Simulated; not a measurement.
**Ca2CuGe2O2: relaxation**

The command:

```bash
dft run input.yaml --threads 2 --pin off --max-ram 4096MiB --backend cpu --events-out ev --progress --plain --runs-dir out
```

input.yaml:

```yaml
crystal:
  lattice:
    - [3.648137, 0.0, 0.0]
    - [1.666472, -8.366595, 0.0]
    - [0.0, 0.0, 17.444419]
  atoms:
    - { symbol: Cu, position: [0.996089, 0.031509, 0.066659], spin: 1.0 }
    - { symbol: Cu, position: [0.938883, 0.157609, 0.265802], spin: -1.0 }
    - { symbol: O, position: [0.473913, 0.030684, 0.048926] }
    - { symbol: O, position: [0.456801, 0.161517, 0.261899] }
    - { symbol: O, position: [0.962152, 0.105986, 0.156385] }
    - { symbol: O, position: [0.884082, 0.200985, 0.377901] }
    - { symbol: Ca, position: [0.352306, 0.272367, 0.142512] }
    - { symbol: Ca, position: [0.276107, 0.376971, 0.345768] }
    - { symbol: Ca, position: [0.544795, 0.91986, 0.173762] }
    - { symbol: Ca, position: [0.413609, 0.055609, 0.379787] }
    - { symbol: Ge, position: [0.15314, 0.72229, 0.096874] }
    - { symbol: Ge, position: [0.072263, 0.834282, 0.301479] }
    - { symbol: Ge, position: [0.880794, 0.375558, 0.02934] }
    - { symbol: Ge, position: [0.828082, 0.481312, 0.216888] }
kpoints:
  mp_grid: { grid: [5, 2, 1], shift: [0.0, 0.0, 0.0] }
magnetization:
  spin_polarized: true
scf:
  occupations: { method: methfessel_paxton, width: 0.069 }
  lower_state_search: "off"
hamiltonian:
  pseudopotentials: { kind: paw }
  xc: pbe
basis:
  ecutwfc: 420
  fft_grid_basis: typed
relax:
  max_steps: 40
output:
  forces: true
  stress: true
  eigenvalues: true
  bader: false
  populations: true
  elf: true
  write_potential: true
  volumetric_format: npy
  dos:
    e_range: [-12, 8]
    de: 0.05
    projected: { site_lists: { Ca: [Ca], Cu: [Cu], Ge: [Ge], O: [O] } }
    method: { smearing: { sigma: 0.1, scheme: gaussian } }
checkpoint:
  read: saved_state
```

Origin of the cell: a slab in vacuum, so it need not be a known compound.

The saved state is a converged single point of the same cell, with its larger moments on Cu2 down.

Steps:

```json
{"step": "1", "ΔF (meV/atom)": "0.0", "max force component (eV/Å)": "5.773", "SCF iterations": "18", "step was": "accepted"}
{"step": "2", "ΔF (meV/atom)": "-188.0", "max force component (eV/Å)": "3.896", "SCF iterations": "16", "step was": "accepted"}
{"step": "3", "ΔF (meV/atom)": "-317.6", "max force component (eV/Å)": "1.986", "SCF iterations": "13", "step was": "accepted"}
{"step": "4", "ΔF (meV/atom)": "-389.5", "max force component (eV/Å)": "1.452", "SCF iterations": "13", "step was": "accepted"}
{"step": "5", "ΔF (meV/atom)": "-437.1", "max force component (eV/Å)": "0.964", "SCF iterations": "11", "step was": "accepted"}
{"step": "6", "ΔF (meV/atom)": "-468.1", "max force component (eV/Å)": "0.507", "SCF iterations": "9", "step was": "accepted"}
{"step": "7", "ΔF (meV/atom)": "-487.9", "max force component (eV/Å)": "0.461", "SCF iterations": "16", "step was": "accepted"}
{"step": "8", "ΔF (meV/atom)": "-506.3", "max force component (eV/Å)": "0.367", "SCF iterations": "16", "step was": "accepted"}
{"step": "9", "ΔF (meV/atom)": "-517.3", "max force component (eV/Å)": "0.262", "SCF iterations": "10", "step was": "accepted"}
{"step": "10", "ΔF (meV/atom)": "-522.9", "max force component (eV/Å)": "0.322", "SCF iterations": "10", "step was": "accepted"}
{"step": "11", "ΔF (meV/atom)": "-524.8", "max force component (eV/Å)": "0.831", "SCF iterations": "16", "step was": "accepted"}
{"step": "12", "ΔF (meV/atom)": "-535.5", "max force component (eV/Å)": "0.771", "SCF iterations": "13", "step was": "accepted"}
{"step": "13", "ΔF (meV/atom)": "-547.3", "max force component (eV/Å)": "0.369", "SCF iterations": "12", "step was": "accepted"}
{"step": "14", "ΔF (meV/atom)": "-555.6", "max force component (eV/Å)": "0.270", "SCF iterations": "12", "step was": "accepted"}
{"step": "15", "ΔF (meV/atom)": "-559.1", "max force component (eV/Å)": "0.229", "SCF iterations": "12", "step was": "accepted"}
{"step": "16", "ΔF (meV/atom)": "-562.1", "max force component (eV/Å)": "0.126", "SCF iterations": "15", "step was": "accepted"}
{"step": "17", "ΔF (meV/atom)": "-562.4", "max force component (eV/Å)": "0.164", "SCF iterations": "16", "step was": "accepted"}
{"step": "18", "ΔF (meV/atom)": "-563.4", "max force component (eV/Å)": "0.083", "SCF iterations": "13", "step was": "accepted"}
{"step": "19", "ΔF (meV/atom)": "-564.1", "max force component (eV/Å)": "0.095", "SCF iterations": "14", "step was": "accepted"}
{"step": "20", "ΔF (meV/atom)": "-566.1", "max force component (eV/Å)": "0.114", "SCF iterations": "13", "step was": "accepted"}
{"step": "21", "ΔF (meV/atom)": "-567.8", "max force component (eV/Å)": "0.184", "SCF iterations": "15", "step was": "accepted"}
{"step": "22", "ΔF (meV/atom)": "-567.9", "max force component (eV/Å)": "0.138", "SCF iterations": "12", "step was": "accepted"}
{"step": "23", "ΔF (meV/atom)": "-568.6", "max force component (eV/Å)": "0.071", "SCF iterations": "14", "step was": "accepted"}
{"step": "24", "ΔF (meV/atom)": "-568.5", "max force component (eV/Å)": "0.095", "SCF iterations": "14", "step was": "rejected"}
{"step": "25", "ΔF (meV/atom)": "-568.7", "max force component (eV/Å)": "0.028", "SCF iterations": "16", "step was": "accepted"}
{"step": "26", "ΔF (meV/atom)": "-568.8", "max force component (eV/Å)": "0.025", "SCF iterations": "16", "step was": "accepted"}
{"step": "27", "ΔF (meV/atom)": "-568.8", "max force component (eV/Å)": "0.009", "SCF iterations": "12", "step was": "accepted"}
{"step": "28", "ΔF (meV/atom)": "-568.8", "max force component (eV/Å)": "0.009", "SCF iterations": "2", "step was": "accepted"}
```

Step 1, with forces in eV/Å:

```xyz
14
Lattice="3.648 0.000 0.000 1.666 -8.367 0.000 0.000 0.000 17.444" Properties=species:S:1:pos:R:3:forces:R:3 pbc="T T T" step=1
Cu    3.686   -0.264    1.163   -1.768    1.586   -5.773
Cu    3.688   -1.319    4.637    1.315    0.303   -0.625
O     1.780   -0.257    0.853    1.859   -0.138    0.167
O     1.936   -1.351    4.569   -2.783   -0.189    0.391
O     3.687   -0.887    2.728   -0.416   -1.180    4.211
O     3.560   -1.682    6.592   -0.599   -1.736    1.411
Ca    1.739   -2.279    2.486    1.995    0.982   -0.174
Ca    1.635   -3.154    6.032    0.801   -1.307   -0.083
Ca    3.520   -7.696    3.031    0.176   -0.794    0.860
Ca    1.602   -0.465    6.625    1.584    2.183    1.173
Ge    1.762   -6.043    1.690   -0.252    2.587   -0.289
Ge    1.654   -6.980    5.259   -0.227    1.994   -0.136
Ge    3.839   -3.142    0.512   -0.757   -1.927   -0.528
Ge    3.823   -4.027    3.783   -0.926   -2.365   -0.606
```

Step 5, with forces in eV/Å:

```xyz
14
Lattice="3.648 0.000 0.000 1.666 -8.367 0.000 0.000 0.000 17.444" Properties=species:S:1:pos:R:3:forces:R:3 pbc="T T T" step=5
Cu    3.663   -0.190    0.860    0.257    0.385   -0.789
Cu    3.635   -1.287    4.702   -0.205   -0.025    0.008
O     1.849   -0.291    0.838   -0.244   -0.293    0.342
O     1.806   -1.384    4.676    0.108   -0.030    0.235
O     3.664   -0.812    2.789    0.037    0.047    0.305
O     3.595   -1.841    6.761    0.018    0.054    0.179
Ca    1.870   -2.166    2.388   -0.026    0.182   -0.386
Ca    1.760   -3.287    6.032    0.166    0.031    0.120
Ca    3.496   -7.687    3.045   -0.079    0.068   -0.230
Ca    1.734   -0.308    6.714    0.131    0.002   -0.109
Ge    1.745   -5.506    1.573    0.273   -0.165   -0.193
Ge    1.560   -6.389    5.276   -0.182    0.964   -0.089
Ge    3.780   -3.859    0.644   -0.203   -0.602    0.137
Ge    3.755   -4.536    3.662   -0.051   -0.618    0.468
```

Step 8, with forces in eV/Å:

```xyz
14
Lattice="3.648 0.000 0.000 1.666 -8.367 0.000 0.000 0.000 17.444" Properties=species:S:1:pos:R:3:forces:R:3 pbc="T T T" step=8
Cu    3.674   -0.020    0.676    0.070    0.348   -0.142
Cu    3.646   -1.328    4.673   -0.036   -0.227   -0.034
O     1.853   -0.349    0.798   -0.071   -0.078   -0.123
O     1.820   -1.399    4.694    0.071    0.181    0.122
O     3.666   -0.855    2.769   -0.001   -0.137    0.064
O     3.638   -1.639    6.836    0.025    0.058   -0.045
Ca    1.855   -2.182    2.194   -0.073    0.023   -0.044
Ca    1.838   -3.132    6.209   -0.013    0.169   -0.051
Ca    3.503   -7.747    2.978    0.049   -0.063    0.106
Ca    1.799   -0.110    6.566    0.022    0.007   -0.027
Ge    1.748   -5.816    1.523    0.293   -0.162   -0.143
Ge    1.625   -6.064    5.187    0.295   -0.016    0.006
Ge    3.641   -4.286    0.968   -0.367   -0.238    0.289
Ge    3.606   -4.616    3.891   -0.263    0.135    0.023
```

Step 12, with forces in eV/Å:

```xyz
14
Lattice="3.648 0.000 0.000 1.666 -8.367 0.000 0.000 0.000 17.444" Properties=species:S:1:pos:R:3:forces:R:3 pbc="T T T" step=12
Cu    3.669    0.048    0.396    0.013   -0.201    0.066
Cu    3.662   -1.322    4.643   -0.022   -0.026   -0.103
O     1.847   -0.387    0.556   -0.023   -0.085    0.099
O     1.837   -1.222    4.717    0.006    0.149    0.068
O     3.657   -0.929    2.673   -0.007    0.057    0.033
O     3.664   -1.501    6.859   -0.028   -0.055   -0.032
Ca    1.803   -2.171    1.974    0.059    0.004   -0.140
Ca    1.818   -2.937    6.284    0.005   -0.026    0.058
Ca    3.535   -7.790    2.953   -0.041    0.070    0.043
Ca    1.855    0.064    6.600   -0.027   -0.086    0.022
Ge    1.750   -6.045    0.987    0.072    0.771   -0.307
Ge    1.689   -6.067    5.418    0.085    0.129   -0.031
Ge    3.583   -4.614    1.629   -0.084   -0.482    0.162
Ge    3.543   -4.673    4.271   -0.009   -0.220    0.062
```

Step 15, with forces in eV/Å:

```xyz
14
Lattice="3.648 0.000 0.000 1.666 -8.367 0.000 0.000 0.000 17.444" Properties=species:S:1:pos:R:3:forces:R:3 pbc="T T T" step=15
Cu    3.665    0.105    0.413   -0.020    0.133   -0.097
Cu    3.653   -1.280    4.599    0.012    0.110    0.034
O     1.840   -0.308    0.598    0.013    0.229   -0.031
O     1.829   -1.146    4.716   -0.011   -0.098    0.056
O     3.652   -0.905    2.641   -0.006   -0.122   -0.119
O     3.650   -1.575    6.835    0.011   -0.018    0.026
Ca    1.817   -2.171    1.845   -0.017   -0.016    0.067
Ca    1.816   -2.953    6.249   -0.006    0.016   -0.074
Ca    3.497   -7.773    2.844    0.009   -0.041    0.053
Ca    1.850    0.016    6.646    0.021   -0.026   -0.016
Ge    1.749   -5.730    0.511   -0.001   -0.128    0.016
Ge    1.746   -6.093    5.630   -0.097   -0.204    0.163
Ge    3.581   -4.719    1.940    0.012   -0.015    0.003
Ge    3.567   -5.013    4.493    0.079    0.181   -0.081
```

Step 19, with forces in eV/Å:

```xyz
14
Lattice="3.648 0.000 0.000 1.666 -8.367 0.000 0.000 0.000 17.444" Properties=species:S:1:pos:R:3:forces:R:3 pbc="T T T" step=19
Cu    3.661    0.310    0.371    0.002   -0.047    0.002
Cu    3.657   -1.122    4.568    0.002    0.095   -0.040
O     1.837   -0.093    0.556   -0.001    0.043   -0.016
O     1.832   -1.152    4.743   -0.004   -0.020    0.023
O     3.650   -0.938    2.516   -0.002   -0.020    0.007
O     3.652   -1.739    6.892    0.002    0.017    0.004
Ca    1.813   -2.100    1.689    0.001   -0.013   -0.001
Ca    1.808   -3.039    6.144   -0.003    0.019    0.030
Ca    3.501   -7.777    2.849    0.001   -0.010    0.011
Ca    1.857   -0.165    6.765    0.004   -0.051    0.009
Ge    1.751   -5.598    0.577   -0.002    0.044    0.012
Ge    1.739   -6.340    5.621    0.001    0.011   -0.012
Ge    3.582   -4.679    2.073    0.001   -0.021   -0.029
Ge    3.571   -5.113    4.595   -0.003   -0.048    0.001
```

Step 22, with forces in eV/Å:

```xyz
14
Lattice="3.648 0.000 0.000 1.666 -8.367 0.000 0.000 0.000 17.444" Properties=species:S:1:pos:R:3:forces:R:3 pbc="T T T" step=22
Cu    3.665    0.276    0.283   -0.011    0.032   -0.002
Cu    3.662   -0.657    4.648    0.008   -0.016   -0.036
O     1.839   -0.085    0.480    0.008   -0.031    0.010
O     1.838   -1.000    4.855   -0.013   -0.138    0.000
O     3.653   -0.999    2.481    0.002    0.054    0.053
O     3.650   -1.802    7.003    0.013   -0.060    0.110
Ca    1.819   -2.135    1.673   -0.004    0.049   -0.002
Ca    1.801   -3.005    6.084   -0.003   -0.018   -0.112
Ca    3.505   -7.800    2.747    0.001    0.007   -0.014
Ca    1.855   -0.275    6.993   -0.002    0.052   -0.089
Ge    1.747   -5.573    0.492   -0.003   -0.023    0.078
Ge    1.733   -6.542    5.534   -0.006    0.105    0.055
Ge    3.580   -4.748    2.072    0.007   -0.091   -0.050
Ge    3.564   -5.201    4.614    0.003    0.078    0.002
```

Step 28, with forces in eV/Å:

```xyz
14
Lattice="3.648 0.000 0.000 1.666 -8.367 0.000 0.000 0.000 17.444" Properties=species:S:1:pos:R:3:forces:R:3 pbc="T T T" step=28
Cu    3.664    0.273    0.291    0.000   -0.004    0.000
Cu    3.661   -0.689    4.638    0.000   -0.002    0.000
O     1.838   -0.091    0.494    0.000   -0.002   -0.004
O     1.837   -1.052    4.836    0.000    0.008    0.004
O     3.653   -0.966    2.495   -0.001    0.007   -0.004
O     3.651   -1.812    7.015    0.001    0.005    0.000
Ca    1.819   -2.118    1.706    0.000   -0.006    0.005
Ca    1.798   -3.020    6.088    0.000    0.000    0.002
Ca    3.504   -7.779    2.756    0.001   -0.003    0.009
Ca    1.855   -0.275    6.957    0.001   -0.005   -0.009
Ge    1.750   -5.592    0.497    0.000    0.009    0.004
Ge    1.733   -6.503    5.544    0.000   -0.001   -0.003
Ge    3.583   -4.750    2.049    0.000   -0.008   -0.005
Ge    3.565   -5.172    4.595   -0.001    0.001    0.001
```

```
Free energy lowered by  : 568.8 meV/atom
Final pressure          : -0.30 GPa
Relaxation steps listed : 28
Total moment            : 0.41 μB
```

Caveats: a starting moment was lost; no dipole correction across the slab; stress and pressure are means over slab and vacuum; the SCF threshold is looser than advised for a stress; the exchange-correlation potential is rough where the density is thin; the given cell is far from equilibrium, with atoms too close or a volume far off; the k mesh is coarse if the cell is a metal; the magnetic state was chosen at the start cell and may not be the lowest after relaxing.

Time: 38 min on 2 threads of Arm Neoverse V2, with other jobs on the host, peak memory 1.4 GiB, from a saved density.
